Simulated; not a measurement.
A single layer of InP after relaxation (a trial structure of the honeycomb type):

```yaml
crystal:
  lattice:
    - [4.20248, 0.00000, 0.00000]
    - [-2.10124, 3.63946, 0.00000]
    - [0.00000, 0.00000, 28.00000]
  periodic: [true, true, false]
  atoms:
    - { symbol: In, position: [0.33333, 0.66667, 0.50900] }
    - { symbol: P, position: [0.66667, 0.33333, 0.49100] }
```

Theory: DFT PBE+D3(BJ), scalar-relativistic, plane waves, PAW. Plane waves to 420 eV, a k mesh through Γ of 9×9×1 on the computed 2-atom cell and Gaussian smearing (0.02 eV); no spin polarisation. No periodic images along c.

Task: Give the band gap on the sampled k points.

Result: 1.14 eV.

Task: Estimate the least direct gap.

Result: 1.32 eV.

Task: Estimate the ionisation potential from the Kohn-Sham band edge.

Result: 4.64 eV (top face), 5.67 eV (bottom face).

Task: Estimate the electron affinity from the Kohn-Sham band edge.

Result: 3.50 eV (top face), 4.53 eV (bottom face).

Task: Give the Bader charges (e).

Result: In1 0.80, P2 -0.80.

The PBE+D3(BJ) single point behind this (2 atoms in its input) took 72 s on one thread (processor not recorded). The program was a development build.
